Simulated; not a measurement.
System: AuCClO, a cell derived from the structure in space group 59 by a strain and random displacements, 8 atoms in the cell.

```
Au C Cl O
1.0
    -6.31264    0.08892    0.02865
     0.03244    0.01461   -7.31477
     0.10937   -7.73575    0.01587
Au C Cl O
2 2 2 2
Direct
  0.83792 0.31869 0.71333
  0.35078 0.35490 0.22233
  0.84863 0.05256 0.72568
  0.34015 0.60486 0.22021
  0.34618 0.05253 0.21752
  0.84939 0.62694 0.72191
  0.85626 0.90315 0.71652
  0.33761 0.77636 0.21862
```

Method: PBE, plane waves, PAW datasets (generated soft set 1) (development build).

Cutoff 420 eV; k-mesh 2×2×2 Γ-centred; Fermi–Dirac smearing of 0.15 eV; no spin polarisation; no spin–orbit coupling.

As given, the pressure is 3.46 GPa.

```
atom  Fx (eV/Å)  Fy (eV/Å)  Fz (eV/Å)
 Au1     -0.226     -0.645      0.640
 Au2      0.174      0.089      0.528
  C3      0.561      0.268     -7.073
  C4     -0.092     -0.011     -8.343
 Cl5     -0.213     -0.020     -4.798
 Cl6      0.225      0.175      5.802
  O7     -0.559      0.202      0.636
  O8      0.130     -0.058     12.609
```

Q: The cell is scaled to 98 % of its volume at fixed fractional coordinates. What happens?

A: The pressure rises by 0.92 GPa to 4.38 GPa, a clamped-ion bulk modulus of about 45 GPa at this volume, and the free energy changes by +21.8 meV/atom.

| atom | Fx (eV/Å) | Fy (eV/Å) | Fz (eV/Å) |
| --- | --- | --- | --- |
| Au1 | -0.216 | -0.648 | 0.646 |
| Au2 | 0.161 | 0.084 | 0.628 |
| C3 | 0.621 | 0.201 | -8.055 |
| C4 | -0.092 | -0.017 | -8.267 |
| Cl5 | -0.221 | -0.016 | -4.776 |
| Cl6 | 0.228 | 0.173 | 5.840 |
| O7 | -0.633 | 0.274 | 1.571 |
| O8 | 0.152 | -0.051 | 12.413 |

The stress includes the program's correction for the finite plane-wave basis.

The k-mesh is modest, so these values aren't fully converged in k.
